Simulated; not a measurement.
Level of theory: DFT PBE+D3(BJ), scalar-relativistic, plane waves, PAW. All cells share a 420 eV cutoff and Γ-centred k meshes spaced at most about 0.3 Å⁻¹ (about 0.25 or finer for metals, 2π included). No spin polarisation in the final relaxations.

Temperature and zero-point effects are left out. All come from trial cells, and lower structures may exist.

Task: Which of these relaxed structures of PN is the lowest in energy?
A. Space group Fm-3m (No. 225), cubic, a = 4.313 Å. Around P lie 6 N at 2.16 Å; around N lie 6 P at 2.16 Å.
B. Space group Cmmm (No. 65), orthorhombic, a = 2.674 Å, b = 5.951 Å, c = 2.716 Å. P has 4 N at 1.91 Å; N is surrounded by 4 P at 1.91 Å.
C. Space group P4/mmm (No. 123), tetragonal, a = 2.656 Å, c = 2.642 Å. P is surrounded by 4 N at 1.88 Å; N has 4 P at 1.88 Å.

Result: C. It has space group P4/mmm (No. 123); the next, B, with space group Cmmm (No. 65), lies 0.30 eV/atom higher. Counting N atoms around P (those within 1.25 times the shortest such distance or 1.15 times the sum of covalent radii, 1.27 where that leaves under three), the lowest and the next both have P 4. Even the lowest lies +0.68 eV/atom against the elements.

Cells relaxed within their symmetry can be saddle points. Some candidate types were left out of the draw beforehand, so a known form may be missing.

Time and hardware: 3 of the runs behind this (PBE+D3(BJ) cell relaxation; inputs of 2 atoms) needed 6.4 s to 5.8 min of wall time each, on one thread of Arm Neoverse N1. Launch command: `dft run input.yaml --threads 1 --pin off --max-ram 2560MiB --backend cpu --events-out ev --progress --plain --runs-dir out`. The hosts were shared, and the program was a development build.
